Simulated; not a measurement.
An input:

```yaml
crystal:
  lattice:
    - [2.471523226, 0.0, 0.0]
    - [-1.235761613, 2.1404018997, 0.0]
    - [0.0, 0.0, 4.0271144694]
  atoms:
    - { symbol: Co, position: [0.3333333333, 0.6666666667, 0.25], spin: 1.913 }
    - { symbol: Co, position: [0.6666666667, 0.3333333333, 0.75], spin: 1.913 }
hamiltonian:
  xc: r2scan
  pseudopotentials:
    kind: paw
    paw:
      Co: "pseudopotentials/Co.paw"
basis:
  ecutwfc: 500
  fft_grid_basis: typed
kpoints:
  mp_grid: { grid: [24, 24, 13], shift: [0, 0, 0] }
magnetization:
  spin_polarized: true
scf:
  occupations: { method: fermi_dirac, width: 0.05 }
```

and its output:

```
Engine: dft, x86_64-unknown-linux-gnu
Pseudopotentials: kind: paw
Pseudopotential: Co, paw, valence charge 17, recommended cutoff 500 eV (meta_gga) 
Functional definition: r2SCAN
  parameter k0 = 0.174
  parameter k1 = 0.065
  parameter a1 = 4.9479
  exchange = r2scan_x(k0 = k0, k1 = k1, a1 = a1)
  correlation = r2scan_c
Crystal: 2 atoms, lattice volume = 21.304 Å³
Basis set: ecut = 500 eV, 549 PW (Γ), exchange–correlation on 80×80×120 points (64 copies of the dense FFT grid, shifted against one another)
Bands: 23, of which v1, the nominal top of the filled ones, is band 17 counted from 1 (16 counted from 0)
Symmetry: 24 space group operations
Space group: P63/mmc (ITA 194), of the structure as read, at distance tolerance 2.8e-5 Å
Magnetic group: BNS 194.263 (UNI 1493), of the structure as read, at distance tolerance 2.8e-5 Å
k-points: 427 of 7488
Non-local potential: Co, projectors of the file, l = 0: 3, l = 1: 2, l = 2: 3, l = 3: 1
PAW form: soft (Blöchl's): semilocal exchange-correlation on the pseudo side does not see the compensation charge
PAW frozen core: Co, regenerated for the run's functional (the file was generated under x = pbe(κ = 0.804, μ = 0.2195149727645171), c = pbe(β = 0.06672455060314922))
PAW one-centre angular grid: Co, 590 points (default); XC on 160 Gauss nodes
Initial density: superposition of atomic densities (chi_scale 0.1, normalization cell)
Starting moments: Σ|m| = 3.826 μB on 2 of 2 sites
Initial wavefunctions: pseudopotential atomic-orbital guess
Functional: x = r2scan, c = r2scan; τ floored in thin density (d = 2e-4 eV/Å³)
SCF iter   1: F=—  HF=-10262.075593 eV  |F-HF|=—  |Δ(HF+E_count)|=         —  Δρ=1.10e-1 (↑1.54e-2 ↓1.10e-1)  dr2=1.96e0  dr2_τ=1.72e-2  dr2_m=4.59e-1  M=3.719 μB ∫|m|=3.928 μB  β_m=1.00  ethr=3.10e-3  ⟨swp⟩=5.5  Hψ=74827  notcnv=0
Mixer restart at iter 1: flushing history
SCF iter   2: F=—  HF=-10261.696063 eV  |F-HF|=—  |Δ(HF+E_count)|=   3.80e-1  Δρ=2.71e-2 (↑9.03e-3 ↓2.71e-2)  dr2=1.38e-1  dr2_τ=1.75e-2  dr2_m=4.01e-2  M=3.676 μB ∫|m|=4.111 μB  β_m=1.00  ethr=3.10e-3  ⟨swp⟩=2.4  Hψ=36487  notcnv=0  defer=704  κ⁻¹=1.0e0(r=1)
SCF iter   3: F=—  HF=-10262.304224 eV  |F-HF|=—  |Δ(HF+E_count)|=         —  Δρ=1.03e-2 (↑1.03e-2 ↓5.87e-3)  dr2=1.23e-2  dr2_τ=7.11e-4  dr2_m=3.13e-3  M=3.673 μB ∫|m|=4.235 μB  β_m=1.00  ethr=4.05e-4  ⟨swp⟩=2.1  Hψ=28350  notcnv=0  defer=704
Mixer restart at iter 3: flushing history
SCF iter   4: F=—  HF=-10262.609683 eV  |F-HF|=—  |Δ(HF+E_count)|=   3.05e-1  Δρ=6.90e-3 (↑6.14e-3 ↓6.90e-3)  dr2=1.15e-2  dr2_τ=4.07e-4  dr2_m=1.07e-4  M=3.647 μB ∫|m|=4.234 μB  β_m=1.00  ethr=3.61e-5  ⟨swp⟩=2.8  Hψ=38753  notcnv=0  defer=673  κ⁻¹=1.0e0(r=1)
SCF iter   5: F=—  HF=-10262.757446 eV  |F-HF|=—  |Δ(HF+E_count)|=   1.48e-1  Δρ=6.30e-3 (↑4.60e-3 ↓6.30e-3)  dr2=9.41e-3  dr2_τ=3.14e-4  dr2_m=2.27e-4  M=3.629 μB ∫|m|=4.226 μB  β_m=1.00  ethr=3.38e-5  ⟨swp⟩=2.0  Hψ=33039  notcnv=0  defer=649  κ⁻¹=3.4e-2(r=2)
SCF iter   6: F=—  HF=-10263.025426 eV  |F-HF|=—  |Δ(HF+E_count)|=   2.68e-1  Δρ=3.74e-3 (↑1.88e-3 ↓3.74e-3)  dr2=4.49e-3  dr2_τ=1.81e-5  dr2_m=2.34e-4  M=3.556 μB ∫|m|=4.179 μB  β_m=1.00  ethr=2.77e-5  ⟨swp⟩=2.5  Hψ=40417  notcnv=0  defer=641  κ⁻¹=2.6e-3(r=3)
SCF iter   7: F=—  HF=-10263.058133 eV  |F-HF|=—  |Δ(HF+E_count)|=   3.27e-2  Δρ=1.12e-3 (↑9.65e-4 ↓1.12e-3)  dr2=2.41e-5  dr2_τ=8.08e-6  dr2_m=1.98e-4  M=3.520 μB ∫|m|=4.145 μB  β_m=1.00  ethr=1.32e-5  ⟨swp⟩=2.5  Hψ=40698  notcnv=0  defer=557  κ⁻¹=1.7e-3(r=4)
SCF iter   8: F=—  HF=-10263.059779 eV  |F-HF|=—  |Δ(HF+E_count)|=   1.65e-3  Δρ=4.03e-4 (↑4.03e-4 ↓3.56e-4)  dr2=1.63e-6  dr2_τ=3.89e-7  dr2_m=2.68e-5  M=3.513 μB ∫|m|=4.139 μB  β_m=1.00  ethr=7.10e-8  ⟨swp⟩=2.4  Hψ=36310  notcnv=0  defer=543  κ⁻¹=5.7e-4(r=5)
SCF iter   9: F=—  HF=-10263.059499 eV  |F-HF|=—  |Δ(HF+E_count)|=   2.81e-4  Δρ=1.83e-4 (↑5.79e-5 ↓1.83e-4)  dr2=4.51e-6  dr2_τ=5.32e-8  dr2_m=2.11e-6  M=3.514 μB ∫|m|=4.139 μB  β_m=1.00  ethr=4.79e-9  ⟨swp⟩=2.5  Hψ=36877  notcnv=0  defer=543  κ⁻¹=1.3e-5(r=6)
SCF iter  10: F=—  HF=-10263.059903 eV  |F-HF|=—  |Δ(HF+E_count)|=   4.04e-4  Δρ=1.40e-4 (↑9.58e-5 ↓1.40e-4)  dr2=6.76e-7  dr2_τ=2.38e-8  dr2_m=2.51e-6  M=3.510 μB ∫|m|=4.135 μB  β_m=1.00  ethr=4.79e-9  ⟨swp⟩=3.0  Hψ=40566  notcnv=0  defer=543  κ⁻¹=2.7e-6(r=7)
SCF iter  11: F=—  HF=-10263.059964 eV  |F-HF|=—  |Δ(HF+E_count)|=   6.11e-5  Δρ=6.72e-5 (↑2.15e-5 ↓6.72e-5)  dr2=4.97e-7  dr2_τ=4.97e-9  dr2_m=2.37e-7  M=3.508 μB ∫|m|=4.132 μB  β_m=1.00  ethr=1.99e-9  ⟨swp⟩=2.6  Hψ=37946  notcnv=0  defer=543  κ⁻¹=1.9e-6(r=8)
SCF iter  12: F=—  HF=-10263.059973 eV  |F-HF|=—  |Δ(HF+E_count)|=   9.73e-6  Δρ=1.82e-5 (↑1.54e-5 ↓1.82e-5)  dr2=3.19e-8  dr2_τ=3.35e-9  dr2_m=5.29e-9  M=3.507 μB ∫|m|=4.131 μB  β_m=1.00  ethr=1.46e-9  ⟨swp⟩=2.5  Hψ=35815  notcnv=0  defer=543  κ⁻¹=7.1e-7(r=8)
SCF iter  13: F=—  HF=-10263.059974 eV  |F-HF|=—  |Δ(HF+E_count)|=   1.46e-7  Δρ=1.03e-5 (↑7.82e-6 ↓1.03e-5)  dr2=5.46e-9  dr2_τ=2.12e-10  dr2_m=1.25e-8  M=3.507 μB ∫|m|=4.131 μB  β_m=1.00  ethr=9.37e-11  ⟨swp⟩=2.4  Hψ=35477  notcnv=0  defer=543  κ⁻¹=7.8e-8(r=8)
SCF iter  14: F=—  HF=-10263.059974 eV  |F-HF|=—  |Δ(HF+E_count)|=   8.85e-7  Δρ=4.11e-6 (↑4.11e-6 ↓3.20e-6)  dr2=3.60e-9  dr2_τ=8.38e-11  dr2_m=3.33e-10  M=3.507 μB ∫|m|=4.131 μB  β_m=1.00  ethr=1.61e-11  ⟨swp⟩=3.0  Hψ=41771  notcnv=0  defer=543  κ⁻¹=3.2e-8(r=8)
SCF iter  15: F=—  HF=-10263.059974 eV  |F-HF|=—  |Δ(HF+E_count)|=   2.28e-8  Δρ=2.87e-6 (↑1.42e-6 ↓2.87e-6)  dr2=8.60e-10  dr2_τ=1.93e-11  dr2_m=4.64e-10  M=3.507 μB ∫|m|=4.131 μB  β_m=1.00  ethr=1.06e-11  ⟨swp⟩=2.1  Hψ=34598  notcnv=0  defer=543  κ⁻¹=3.4e-7(r=8)
SCF iter  16: F=-10263.059974 eV  HF=-10263.059974 eV  |F-HF|=1.42e-9  |Δ(HF+E_count)|=   4.80e-8  Δρ=6.51e-7 (↑6.51e-7 ↓4.80e-7)  dr2=1.53e-10  dr2_τ=9.43e-13  dr2_m=2.48e-12  M=3.507 μB ∫|m|=4.131 μB  ethr=2.53e-12  ⟨swp⟩=1.2  Hψ=60075  notcnv=0
SCF 1 converged in 16 iterations: F = -10263.059974 eV  dr2 = 1.53e-10
this state was not tested for a lower state beside it, because the mixer in use, unlike msr1, does not test its closes by its own steps (another_mixer; see scf.mixing.algorithm and scf.lower_state_search)
SCF converged after 16 iterations
Magnetization: 3.5072 μB (18.7536 up, 15.2464 down)
Absolute magnetization: 4.1349 μB (∫|ρ↑−ρ↓|, with the PAW one-centre terms)
Spin contamination: 0.1345 ħ² per cell (⟨S²⟩ above its minimum at these occupations)
Per-site moments (μB) at R_I (Å): [(1.890618477643548, 1.018010812546005), (1.8906184776435484, 1.018010812546005)]
Free energy (F): -10263.059974 eV
Harris-Foulkes:  -10263.059974 eV  (|F-HF|=1.42e-9)
Internal energy: -10263.046496 eV  (E = F + TS)
E sigma→0 (E₀):  -10263.053235 eV
Entropy (-TS):   -0.013479 eV (-6.739 meV/atom)
Fermi energy:    19.170581 eV
--- Per-component energies (eV) ---
  E_band       = -525.223338
  E_kinetic    = 909.035452
  E_local      = -5614.825396  (includes V_loc(G=0)·N_el)
  E_nonlocal   = 911.929786
  E_hartree    = 2357.051570
  E_xc         = -315.669748
  E_vxc        = -460.491267  (∫ρ·V_xc dr)
  E_paw        = -3047.412410  (= ΣΔE_a)
  E_vpaw       = -1014.462033  (= ΣTr[D̂ρ^β])
  E_aug_tail   = 0.000074  (compensation charges beyond the density's cutoff)
  E_vtau       = 29.485712  (kinetic-family band-sum trace: ∫τ·v_τ [+ j·A + Jᵃ·Aᵃ] dr)
  E_ewald      = -5462.565411
  E_core_change = -0.590412  (= ΣΔE_core)
  E_smearing   = -0.013479  (= −TS)
  E_closure    = 0.000000  (closes the sum)
  Σ components = -10263.059974   (vs F -10263.059974, Δ=0.00e0)
```

Timing: the run behind this (2 atoms in its input) took 2.1 min on one thread (processor not recorded). The program was a development build.
